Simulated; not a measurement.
## Ni3N: reading a single point

```xyz
4
Lattice="3.6692 0.0000 0.0000 0.0000 3.6692 0.0000 0.0000 0.0000 3.6692" Properties=species:S:1:pos:R:3 pbc="T T T"
N     0.0000    0.0000    0.0000
Ni    1.8346    0.0000    0.0000
Ni    0.0000    1.8346    0.0000
Ni    0.0000    0.0000    1.8346
```

Level: PBE, spin-orbit coupling; 420 eV; 9×9×9 Γ-centred mesh; fermi-dirac occupations (width 0.1 eV); the program, fixed geometry.

The state carries no moments; the state need not be the lowest.

Task: What does the stress say?

Result: The pressure is 2.4 GPa (compression positive), so with the atoms held at these fractions the cell would first expand.

Task: What happens at the Fermi level?

Result: It is a metal, with about 4.1 states/eV a cell as the mean within 0.25 eV of the Fermi level, mostly Ni d (80 %) and N p (14 %).

Task: Give the Bader charges.

Result: Bader charges in e: Ni +0.42, N -1.26. In the mean Ni gives up most and N takes most.

Task: Is it stable against the elements?

Result: 0.24 eV an atom against the elements' usual phases (free molecules for gases, crystals otherwise, with no correction for O₂ or N₂), so at this geometry it isn't bound against them. Relaxing would lower it.

Origin: a known structure type with other elements, at an estimated volume, so it need not be a known compound. Caveats: the SCF threshold is loose for a stress.

The run behind this (4 atoms in its input) took 3 min (wall time) on 2 threads (processor not recorded). The program was a development build.
